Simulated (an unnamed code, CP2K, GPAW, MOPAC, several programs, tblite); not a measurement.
# SnGeTe2 from cheap methods to r2SCAN, part 2 of 2

Aim: run SnGeTe2 through methods of unlike cost and see what each gets.

Several programs; a static lattice, no spin polarisation.

### 6 GLLB-SC (model potential, GPAW 26.7.0)

GLLB-SC adds a derivative discontinuity to the Kohn-Sham gap; it has no energy to relax with.

run.py

```python
import json
from ase import Atoms
from gpaw import GPAW, PW, FermiDirac

atoms = Atoms(['Ge', 'Sn', 'Te', 'Te'],
              cell=[[2.180966, 1.259181, 7.147926], [-2.180966, 1.259181, 7.147926], [0.0, -2.518363, 7.147926]],
              scaled_positions=[[1.0, 0.0, 0.0], [0.5, 0.5, 0.5], [0.255792, 0.255792, 0.255792], [0.744208, 0.744208, 0.744208]],
              pbc=True)
calc = GPAW(mode=PW(400), xc='GLLBSC', kpts={'size': (4, 4, 4), 'gamma': True},
            occupations=FermiDirac(0.02), maxiter=100, legacy_gpaw=True, txt='gpaw.txt')
atoms.calc = calc
res = {'energy': atoms.get_potential_energy(force_consistent=True)}
res['electrons'] = calc.get_number_of_electrons()
res['k'] = calc.get_ibz_k_points().tolist()
res['levels'] = [calc.get_eigenvalues(kpt=i).tolist() for i in range(len(res['k']))]
points = [[0.0, 0.0, 0.0], [0.5, 0.5, 0.5], [0.812645, 0.187355, 0.5], [0.5, -0.187355, 0.187355], [0.5, 0.0, 0.0], [0.343677, -0.343677, 0.0], [0.656323, 0.0, 0.343677], [0.5, 0.0, 0.5], [0.0, 0.5, 0.5]]
bands = calc.fixed_density(kpts=points, symmetry='off', nbands=round(res['electrons']) // 2 + 6, convergence={'bands': -2}, txt='bands.txt')
res['points'] = [bands.get_eigenvalues(kpt=i).tolist() for i in range(len(points))]
homo, lumo = bands.get_homo_lumo()
potential = calc.hamiltonian.xc.response.calculate_discontinuity_potential(homo, lumo)
res['discontinuity'] = bands.hamiltonian.xc.response.calculate_discontinuity(potential)
json.dump(res, open('results.json', 'w'))
print('free energy (eV):', round(res['energy'], 5))
```

The run is started by

```sh
$ python run.py
```

The log of the run, cut to the lines that bear on the results:

```text
[...]
  mode: {ecut: 400.0,
[...]
    cutoffs:
[...]
  Cutoff energy: 400.000 eV
[...]
  Total Charge: 0.000000
[...]
Number of atoms: 4
[...]
Number of bands in calculation: 21
Number of valence electrons: 30
[...]
iter:   1   -17.206090
[...]
iter:  16   -17.293041c  -7.48c -4.51c
Converged after 16 iterations.
Dipole moment: (0.000000, 0.000000, 0.000000) |e|*Ang
Energy contributions relative to reference atoms: (reference = -594414.239078)
Kinetic:        +82.935453
Potential:      -77.197078
External:        +0.000000
XC:             -21.774416
Entropy (-ST):   -0.000004
Local:           -1.256997
SIC:             +0.000000
--------------------------
Free energy:    -17.293043
Extrapolated:   -17.293041
GLLBSC response reference energy: 5.96947 eV (from HOMO)
[...]
 Kpt  Band  Eigenvalues  Occupancy
  0    13      4.35757    2.00000
  0    14      5.96950    1.99958
  0    15      6.33410    0.00012
  0    16      6.47410    0.00000
  1    13      4.18784    2.00000
  1    14      5.24375    2.00000
  1    15      6.99419    0.00000
  1    16      7.83662    0.00000
Fermi level: 6.13894
Gap: 0.356 eV
Transition (v -> c):
  (s=0, k=0, n=14, [0.00, 0.00, 0.00]) -> (s=0, k=16, n=15, [0.50, 0.00, 0.50])
Direct/indirect transitions are different
Direct gap: 0.365 eV
Transition at: (s=0, k=0, n=14, [0.00, 0.00, 0.00])
free energy (eV): -17.29304
```

Kohn-Sham gap 0.36 eV; with the derivative discontinuity of 0.16 eV the gap is 0.52 eV.

### 7 PBE (plane waves, the unnamed code)

input.yaml

```yaml
crystal:
  lattice:
    - [2.1809661051, 1.2591813679, 7.1479258055]
    - [-2.1809661051, 1.2591813679, 7.1479258055]
    - [0.0, -2.5183627358, 7.1479258055]
  atoms:
    - { symbol: Ge, position: [1.0, 0.0, 0.0] }
    - { symbol: Sn, position: [0.5, 0.5, 0.5] }
    - { symbol: Te, position: [0.2557924949, 0.2557924949, 0.2557924949] }
    - { symbol: Te, position: [0.7442075051, 0.7442075051, 0.7442075051] }
kpoints:
  mp_grid: { grid: [8, 8, 8] }
  band_path:
    path:
      - [0.0, 0.0, 0.0]
      - [0.5, 0.5, 0.5]
      - [0.8126450123, 0.1873549877, 0.5]
      - [0.5, -0.1873549877, 0.1873549877]
      - [0.5, 0.0, 0.0]
      - [0.3436774938, -0.3436774938, 0.0]
      - [0.6563225062, 0.0, 0.3436774938]
      - [0.5, 0.0, 0.5]
      - [0.0, 0.5, 0.5]
    npoints: 1
hamiltonian:
  xc: pbe
scf:
  occupations: { method: fixed }
  n_extra_bands: 5
output:
  forces: true
  stress: true
  eigenvalues: true
```

The run is started by

```sh
$ dft run input.yaml --threads 2 --pin off --max-ram 2764MiB --backend cpu --events-out ev --progress --plain --runs-dir out
```

The log of the run, cut to the lines that bear on the results:

```text
Warning: RAYON_NUM_THREADS=2 ignored (pool sized by the plan → 2); use --threads N
[...]
scf.n_extra_bands = 5 over 30 filled bands (N_el = 60.0): the run solves 35 bands
[...]
[... 5 set-up lines as earlier in the session ...]
[...]
Crystal: 4 atoms, lattice volume = 117.779 Å³
Basis set: ecut = 420 eV, 2297 PW (Γ), FFT grids on a1−a3, a2−a3, a3, exchange–correlation on 60×60×108 points (8 copies of the dense FFT grid, shifted against one another)
Bands: 35, of which v1, the nominal top of the filled ones, is band 30 counted from 1 (29 counted from 0)
Symmetry: 12 space group operations
[...]
k-points: 65 of 512
[...]
SCF iter   1: F=—  HF=-24279.804081 eV  |F-HF|=—  |Δ(HF+E_count)|=         —  Δρ=9.95e-4  dr2=1.62e-3  ethr=1.77e-3  ⟨swp⟩=5.1  Hψ=7808  notcnv=0  defer=177
[...]
SCF iter   6: F=-24279.801890 eV  HF=-24279.801890 eV  |F-HF|=6.00e-8  |Δ(HF+E_count)|=   9.29e-8  Δρ=7.15e-6  dr2=5.92e-8  ethr=1.67e-10  ⟨swp⟩=11.6  Hψ=12077  notcnv=0
[...]
NSCF: frozen V_eff on 9 k-points
SCF converged after 6 iterations
Free energy (F): -24279.801890 eV
[...]
E sigma→0 (E₀):  -24279.801890 eV
Fermi energy:    9.348426 eV
[...]
--- Forces (eV/Å), atoms counted from 1 ---
  atom   1  Ge    -0.00000000     0.00000000     0.00000000
  atom   2  Sn     0.00000000     0.00000000     0.00000000
  atom   3  Te     0.00000000    -0.00000000     0.03279787
  atom   4  Te     0.00000000     0.00000000    -0.03279787
[...]
--- Stress (GPa, compression-positive) ---
        0.792486       0.000000       0.000000
        0.000000       0.792486      -0.000000
        0.000000      -0.000000       0.823973
  P = ⅓ Tr σ = 0.8030 GPa (8.030 kbar)
--- Band table (eV; the first three rows and the last of 65) ---
[...]
```

It took 8.4 s on 2 threads of Arm Neoverse V1, shared host; peak memory 0.52 GiB.

Gap 0.23 eV; pressure 0.8 GPa.

An earlier relaxation at this level, not shown, gives 29.97 Å³ an atom.

Further single points at scaled volumes (its own cell, shape and fractional coordinates held; logs not shown):

| volume (Å³/atom) | energy (meV/atom, from the lowest) |
| --- | --- |
| 28.17 | 17.1 |
| 29.07 | 4.1 |
| 29.97 | 0.0 |
| 30.87 | 3.5 |
| 31.77 | 13.4 |

A third-order Birch-Murnaghan fit gives V₀ = 29.98 Å³ an atom and B₀ = 45 GPa, with shape and fractional coordinates held.

### 8 r2SCAN (plane waves, the unnamed code)

input.yaml, as its differences from that of step 7:

```diff
@@ -25,3 +25,3 @@
 hamiltonian:
-  xc: pbe
+  xc: r2scan
 scf:
```

The run is started by

```sh
$ dft run input.yaml --threads 2 --pin off --max-ram 2764MiB --backend cpu --events-out ev --progress --plain --runs-dir out
```

The log of the run, cut to the lines that bear on the results:

```text
Warning: RAYON_NUM_THREADS=2 ignored (pool sized by the plan → 2); use --threads N
[...]
scf.n_extra_bands = 5 over 30 filled bands (N_el = 60.0): the run solves 35 bands
[...]
[... 1 set-up line as earlier in the session ...]
Pseudopotential: Ge, paw, valence charge 14, recommended cutoff 500 eV (meta_gga), Ge.paw
Pseudopotential: Sn, paw, valence charge 14, recommended cutoff 500 eV (meta_gga), Sn.paw
Pseudopotential: Te, paw, valence charge 16, recommended cutoff 500 eV (meta_gga), Te.paw
Functional definition: r2SCAN
[...]
Crystal: 4 atoms, lattice volume = 117.779 Å³
Basis set: ecut = 500 eV, 2961 PW (Γ), FFT grids on a1−a3, a2−a3, a3, exchange–correlation on 128×128×240 points (64 copies of the dense FFT grid, shifted against one another)
Bands: 35, of which v1, the nominal top of the filled ones, is band 30 counted from 1 (29 counted from 0)
[... 1 set-up line as earlier in the session ...]
[...]
SCF iter   1: F=—  HF=-24331.656295 eV  |F-HF|=—  |Δ(HF+E_count)|=         —  Δρ=3.80e-3  dr2=1.13e-2  dr2_τ=1.22e-3  ethr=1.77e-3  ⟨swp⟩=5.0  Hψ=7887  notcnv=0  defer=175
[...]
SCF iter   7: F=-24331.675150 eV  HF=-24331.675150 eV  |F-HF|=6.05e-9  |Δ(HF+E_count)|=   1.52e-8  Δρ=3.82e-6  dr2=2.34e-8  dr2_τ=2.40e-10  ethr=1.67e-10  ⟨swp⟩=11.3  Hψ=11300  notcnv=0
[...]
NSCF: frozen V_eff on 9 k-points
SCF converged after 7 iterations
Free energy (F): -24331.675150 eV
[...]
E sigma→0 (E₀):  -24331.675150 eV
Fermi energy:    9.369398 eV
[...]
--- Forces (eV/Å), atoms counted from 1 ---
  atom   1  Ge     0.00000000     0.00000000    -0.00000000
  atom   2  Sn     0.00000000     0.00000000     0.00000000
  atom   3  Te     0.00000000    -0.00000000    -0.01253601
  atom   4  Te     0.00000000     0.00000000     0.01253601
[...]
--- Stress (GPa, compression-positive) ---
       -0.078271       0.000000       0.000000
        0.000000      -0.078271      -0.000000
        0.000000      -0.000000      -0.066972
  P = ⅓ Tr σ = -0.0745 GPa (-0.745 kbar)
--- Band table (eV; the first three rows and the last of 65) ---
[...]
```

Run time: 21 s. Hardware: 2 threads of Arm Neoverse V1, shared host; peak memory 0.8 GiB.

Gap 0.25 eV; pressure -0.1 GPa.

An earlier relaxation at this level, not shown, gives 29.44 Å³ an atom.

Further single points at scaled volumes (its own cell, shape and fractional coordinates held; logs not shown):

| volume (Å³/atom) | energy (meV/atom, from the lowest) |
| --- | --- |
| 27.68 | 17.9 |
| 28.56 | 4.2 |
| 29.44 | 0.0 |
| 30.33 | 3.8 |
| 31.21 | 14.5 |

A third-order Birch-Murnaghan fit gives V₀ = 29.44 Å³ an atom and B₀ = 49 GPa, with shape and fractional coordinates held.

### 9 GFN2-xTB (tblite): no result

run.py

```python
import json
from ase import Atoms
from ase.build import make_supercell
from ase.units import Bohr, GPa, Hartree
from tblite.interface import Calculator

atoms = Atoms(['Ge', 'Sn', 'Te', 'Te'],
              cell=[[2.180966, 1.259181, 7.147926], [-2.180966, 1.259181, 7.147926], [0.0, -2.518363, 7.147926]],
              scaled_positions=[[1.0, 0.0, 0.0], [0.5, 0.5, 0.5], [0.255792, 0.255792, 0.255792], [0.744208, 0.744208, 0.744208]],
              pbc=True)
cluster = make_supercell(atoms, [[3, -3, 0], [0, 3, -3], [1, 1, 1]])
calc = Calculator('GFN2-xTB', cluster.numbers, cluster.positions / Bohr, lattice=cluster.cell[:] / Bohr, periodic=cluster.pbc)
calc.set('temperature', 0.02 / Hartree)
calc.set('max-iter', 150)
res = calc.singlepoint()
levels = res.get('orbital-energies') * Hartree
nv = round(res.get('orbital-occupations').sum() / 2)
cells = len(cluster) // len(atoms)
out = {'energy_per_cell': res.get('energy') * Hartree / cells, 'homo': levels[nv - 1], 'lumo': levels[nv],
       'stress': (-res.get('virial') * Hartree / cluster.get_volume() / GPa).tolist(), 'charges': res.get('charges')[:len(atoms)].tolist(), 'electrons': 2 * nv / cells}
json.dump(out, open('results.json', 'w'))
for key, value in out.items():
    print(key, value)
```

The run is started by

```sh
$ python run.py
```

The log of the run:

```text
[... start of the log left out ...]
    123     -282.4077316694  -9.4294057E-03   1.9462626E-01
    124     -282.3988555015   8.8761679E-03   2.0133951E-01
    125     -282.3726984132   2.6157088E-02   2.1146728E-01
    126     -282.3782255453  -5.5271321E-03   2.0244305E-01
    127     -282.3853888391  -7.1632939E-03   2.0042347E-01
    128     -282.3702399674   1.5148872E-02   1.8997050E-01
    129     -282.4172591483  -4.7019181E-02   1.8634509E-01
    130     -282.4393465824  -2.2087434E-02   1.9138491E-01
    131     -282.4398050612  -4.5847881E-04   1.9140504E-01
    132     -282.4453334769  -5.5284156E-03   1.9409507E-01
    133     -282.4476583661  -2.3248892E-03   1.9276791E-01
    134     -282.4492732876  -1.6149215E-03   1.9190770E-01
    135     -282.4529160827  -3.6427951E-03   1.8991697E-01
    136     -282.4597504354  -6.8343527E-03   1.7945298E-01
    137     -282.4633848128  -3.6343774E-03   1.7306006E-01
    138     -282.4715093176  -8.1245048E-03   1.4914472E-01
    139     -282.4677633402   3.7459774E-03   1.4313407E-01
    140     -282.4688169895  -1.0536493E-03   1.4140414E-01
    141     -282.4692741942  -4.5720470E-04   1.4173467E-01
    142     -282.4564689499   1.2805244E-02   1.3349622E-01
    143     -282.4201742973   3.6294653E-02   1.2591920E-01
    144     -282.3979314291   2.2242868E-02   1.2039960E-01
    145     -282.4473352226  -4.9403793E-02   9.9428129E-02
    146     -282.5073762241  -6.0041001E-02   7.3414543E-02
    147     -282.5687617160  -6.1385492E-02   5.3125220E-02
    148     -282.5761635183  -7.4018024E-03   5.2601815E-02
    149     -282.5874559395  -1.1292421E-02   5.3409435E-02
    150     -282.5950785796  -7.6226401E-03   4.5623866E-02
------------------------------------------------------------

tblite.exceptions.TBLiteRuntimeError: SCF not converged in 150 cycles
```

The run did not converge.

### 10 All methods side by side

Run the same way but not shown above: PM6, GFN1-xTB (tblite), PBE/DZVP.

Gap and time are those of the single point on the reference cell; the volume comes from each method's relaxation, or else from its energy curve; the modulus is at fixed shape. Times are rough (shared host). GLLB-SC's gap includes its derivative discontinuity.

| method | kind | gap (eV) | volume (Å³/atom) | B₀ (GPa) | atoms computed | CPU time |
| --- | --- | --- | --- | --- | --- | --- |
| PM6 | semi-empirical | 2.43 | – | – | 108 | – |
| PM7 | semi-empirical | 4.41 | – | – | 108 | – |
| GFN1-xTB (tblite) | tight binding | 0.00 | – | – | 108 | – |
| PBE/DZVP | small basis | 0.25 | 30.48 | 44 | 4 | – |
| PBE/single-zeta | small basis | 0.22 | – | – | 4 | – |
| PBE/SZV | small basis | 0.35 | 32.70 | 48 | 4 | – |
| coarse PBE | low cutoff and mesh | 0.23 | – | – | 4 | 2.5 s |
| GLLB-SC | model potential | 0.52 | – | – | 4 | – |
| PBE | plane waves | 0.23 | 29.97 | 45 | 4 | 17 s |
| r2SCAN | plane waves | 0.25 | 29.44 | 49 | 4 | 42 s |

### 11 Summary of results

This closing draws on all 2 parts.

```
                                               quantity                                                     value
                                                 r2SCAN                     gap 0.25 eV, 29.44 Å³/atom, B₀ 49 GPa
         gap: nearest and farthest of the other methods  PBE/DZVP, coarse PBE (about 0.01 eV off); PM7 (+4.16 eV)
      volume: nearest and farthest of the other methods                      PBE/DZVP (+3.5 %), PBE/SZV (+11.1 %)
bulk modulus: nearest and farthest of the other methods                           PBE/SZV (-1 %), PBE/DZVP (-9 %)
```

In words: For the gap (full PBE left aside), PBE/DZVP, coarse PBE tie for nearest to r2SCAN; PM7 is farthest. For the volume, of the 2 methods compared (full PBE left aside), PBE/DZVP comes nearest to r2SCAN and PBE/SZV is farthest. Among the 2 methods compared for the bulk modulus (full PBE left aside), PBE/SZV is nearest to r2SCAN and PBE/DZVP farthest. A minimal basis or a coarse cutoff and mesh shifts results by its own error, so closeness to r2SCAN can be chance. Cluster runs see only the k-points that fold onto the zone centre, so their gaps can miss the band edges. GLLB-SC is compared with its derivative discontinuity added. No volume is given for PM6, PM7, GFN1-xTB (tblite), PBE/single-zeta, coarse PBE, which can hide a larger miss. GFN1-xTB (tblite) disagrees with r2SCAN even on whether there is a gap. r2SCAN is a yardstick, not the truth: it usually gives gaps below the measured ones. Spin-orbit coupling is left out throughout, and with elements this heavy it can close so small a gap.
